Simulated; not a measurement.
## Relaxing rhodium (simple cubic)

These are results of an electronic-structure code, DFT, PBE, plane waves (420 eV) with PAW, scalar-relativistic, not measurements.

k-point mesh 13×13×13, Fermi-Dirac smearing 0.05 eV, starting moments 1.00 μB. Cell and atoms relax.

Starting structure:

```yaml
crystal:
  lattice:
    - [2.4580591709, 0.0, 0.0]
    - [0.0, 2.4580591709, 0.0]
    - [0.0, 0.0, 2.4580591709]
  atoms:
    - { symbol: Rh, position: [0.0, 0.0, 0.0], spin: 1.0 }
hamiltonian:
  xc: pbe
  pseudopotentials:
    kind: paw
    paw:
      Rh: "pseudopotentials/Rh.paw"
basis:
  ecutwfc: 420
  fft_grid_basis: typed
kpoints:
  mp_grid: { grid: [13, 13, 13], shift: [0, 0, 0] }
magnetization:
  spin_polarized: true
scf:
  occupations: { method: fermi_dirac, width: 0.05 }
relax:
  max_steps: 60
  f_tol: 0.01
  cell: {}
```

Q: The pressure at the start is 21.8 GPa. By how much does the volume change?

A: From 14.85 to 16.31 Å³ per atom, 9.8 %. The final cell has a = 2.536 Å.

Q: How much energy does the relaxation gain?

A: 89.8 meV per atom.

Path of the relaxation (the plane waves are chosen anew near the end, which can shift the energy a little):

| step | E − E(final) (meV/atom) | V (Å³/atom) | P (GPa) | max force (eV/Å) |
| --- | --- | --- | --- | --- |
| 0 | 89.81 | 14.852 | 21.76 | 0.000 |
| 1 | 8.01 | 16.760 | -4.71 | 0.000 |
| 2 | 1.13 | 16.385 | -0.88 | 0.000 |
| 3 | 0.86 | 16.302 | 0.05 | 0.000 |
| 4 | 0.86 | 16.306 | 0.00 | 0.000 |
| 5 | 0.00 | 16.306 | -0.02 | 0.000 |

Q: Which magnetic state does it end in?

A: non-magnetic.

A run of the PBE relaxation behind this took 6.8 s of wall time on 2 threads of Arm Neoverse V2, with a peak memory of 0.27 GiB. Command: `dft run input.yaml --threads 2 --pin off --max-ram 6144MiB --backend cpu --events-out ev --progress --plain --runs-dir out`. The host was shared with other jobs. The program was a development build.
